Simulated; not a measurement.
## AlNi2: from a trial structure to a relaxed crystal

The calculation used DFT r2SCAN, scalar-relativistic, plane waves, PAW.

AlNi2 was placed on the AlB2 structure type (P6/mmm, No. 191), with Ni in place of B, at a guessed volume.

The final relaxation ran on this input, with the default PAW datasets:

```yaml
crystal:
  lattice:
    - [3.9787734979, 0.0, 0.0]
    - [-1.989386749, 3.4457189251, 0.0]
    - [0.0, 0.0, 2.5336688134]
  atoms:
    - { symbol: Al, position: [0.0, 0.0, 0.0] }
    - { symbol: Ni, position: [0.3333333333, 0.6666666667, 0.5] }
    - { symbol: Ni, position: [0.6666666667, 0.3333333333, 0.5] }
basis:
  ecutwfc: 500
kpoints:
  mp_grid: { grid: [12, 12, 18] }
hamiltonian:
  xc: r2scan
scf:
  occupations: { method: gaussian, width: 0.1 }
output:
  forces: true
  stress: true
  eigenvalues: true
relax:
  adjacent_minimum: "off"
  f_tol: 0.01
  max_steps: 80
  cell: { stress_tol: 0.05 }
```

Launched as:

```bash
dft run input.yaml --threads 1 --pin off --max-ram 3072MiB --backend cpu --events-out ev --progress --plain --runs-dir out
```

The run took 82 s on 1 thread of Intel(R) Xeon(R) Platinum 8175M CPU @ 2.50GHz (Skylake/Cascade Lake), on a shared host, peak memory 0.57 GiB.

End of the output:

```
SCF converged after 6 iterations
Free energy (F): -12231.903499 eV
Harris-Foulkes:  -12231.903499 eV  (|F-HF|=1.82e-12)
Internal energy: -12231.888496 eV  (E = F + TS)
E sigma→0 (E₀):  -12231.895997 eV
Entropy (-TS):   -0.015003 eV (-5.001 meV/atom)
Fermi energy:    15.038466 eV
--- Per-component energies (eV) ---
  E_band       = -690.746330
  E_kinetic    = 594.570296
  E_local      = -8580.453552  (includes V_loc(G=0)·N_el)
  E_nonlocal   = 1294.901216
  E_hartree    = 3691.843409
  E_xc         = -195.753044
  E_vxc        = -267.800397  (∫ρ·V_xc dr)
  E_paw        = -3766.935677  (= ΣΔE_a)
  E_vpaw       = -1134.756894  (= ΣTr[D̂ρ^β])
  E_aug_tail   = 0.000444  (compensation charges beyond the density's cutoff)
  E_vtau       = 19.105688  (kinetic-family band-sum trace: ∫τ·v_τ [+ j·A + Jᵃ·Aᵃ] dr)
  E_ewald      = -5269.401344
  E_core_change = -0.660245  (= ΣΔE_core)
  E_smearing   = -0.015003  (= −TS)
  E_closure    =  0.000000  (closes the sum)
  Σ components = -12231.903499   (vs F -12231.903499, Δ=0.00e0)
--- Forces (eV/Å), atoms counted from 1 ---
  atom   1  Al     0.00000000     0.00000000     0.00000000
  atom   2  Ni     0.00000000     0.00000000     0.00000000
  atom   3  Ni     0.00000000     0.00000000     0.00000000
  max |Σ_I F_I| component: 3.70e-17 eV/Å
--- Stress (GPa, compression-positive) ---
       -0.003635       0.000000       0.000000
        0.000000      -0.003635       0.000000
        0.000000       0.000000       0.004955
  P = ⅓ Tr σ = -0.0008 GPa (-0.008 kbar)
--- Relaxed structure (3 steps of the walk, 3 accepted, 1 SCFs on fresh bases) ---
  F+E_penalty+E_count = -12231.90349853 eV   max|allowed force component| = 1.110e-16 eV/Å   (the final SCF, on the basis selected at the relaxed cell)
  cell:  # Å, volume = 34.7765 Å³
    - [3.977680, 0.000000, 0.0]
    - [-1.988840, 3.444772, 0.0]
    - [0.0, 0.0, 2.538022]
  atoms:
    - { symbol: Al, position: [0.000000, 0.000000, 0.0] }
    - { symbol: Ni, position: [0.333333, 0.666667, 0.5] }
    - { symbol: Ni, position: [0.666667, 0.333333, 0.5] }
```

Absolute energies hang on the potentials; compare differences alone.

The result has space group P6/mmm (No. 191). Al has 2 Al at 2.54 Å and 12 Ni at 2.62 Å; Ni has 3 Ni at 2.30 Å, 2 Ni at 2.54 Å and 6 Al at 2.62 Å.

Against the elements it lies at -0.30 eV/atom. The zero of energy is the elements' standard structures at the same level; no fitted shifts are applied.

For metals, differences of a few meV/atom aren't resolved.

Symmetry constrained the relaxation, so the result can be a saddle point.